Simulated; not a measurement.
**Sn3GeTe4 (P4/mmm)**

All numbers below come from DFT PBE, scalar-relativistic, plane waves, PAW.

Cutoff 420 eV; k points 8×8×4 on the computed 8-atom cell (Γ-centred); Gaussian smearing, width 0.10 eV; no spin polarisation.

The structure is relaxed at this level of theory with its symmetry kept, and needn't be the ground state of this composition.

```yaml
crystal:
  lattice:
    - [4.47186, 0.00000, 0.00000]
    - [0.00000, 4.47186, 0.00000]
    - [0.00000, 0.00000, 12.62354]
  atoms:
    - { symbol: Sn, position: [0.00000, 0.00000, 0.00000] }
    - { symbol: Sn, position: [0.50000, 0.50000, 0.25292] }
    - { symbol: Sn, position: [0.50000, 0.50000, 0.74708] }
    - { symbol: Ge, position: [0.00000, 0.00000, 0.50000] }
    - { symbol: Te, position: [0.00000, 0.00000, 0.25861] }
    - { symbol: Te, position: [0.50000, 0.50000, 0.50000] }
    - { symbol: Te, position: [0.00000, 0.00000, 0.74139] }
    - { symbol: Te, position: [0.50000, 0.50000, 0.00000] }
```

* Space group: P4/mmm (No. 123)
* Volume per atom: 31.56 Å³
* Formation energy from the elements' standard states (uncorrected): -0.216 eV/atom
* Kohn–Sham band gap: zero, with almost no states at the Fermi level
* Density of states at the Fermi level: 0.0 states/eV per cell
* Orbital (Löwdin) character within 0.5 eV of the Fermi level: Sn 5p 38 %, Ge 4p 37 %, Te 5p 12 %, Te 5s 8 %
* Bader charge by site (e): Sn (1 in the cell) 0.64, Sn (2 in the cell) 0.65, Ge (1 in the cell) 0.45, Te (2 in the cell) -0.61, Te (1 in the cell) -0.53, Te (1 in the cell) -0.64

Spin-orbit coupling is left out, which matters for the bands of heavy elements.

The cell was found from a structure generator's guess, not taken from experiment. Löwdin shares on free-atom orbitals overweight diffuse shells.

Wall time of the runs with 8 atoms in the input, where recorded: PBE single point, 6.5 min; PBE cell relaxation, 8.2 min. They ran on one thread of Intel Xeon at 2.5 GHz (Skylake/Cascade Lake). Launch command: `dft run input.yaml --threads 1 --pin off --max-ram 2560MiB --backend cpu --events-out ev --progress --plain --runs-dir out`. Each time covers all that its run computed. The hosts were shared with other jobs. The program was a development build.
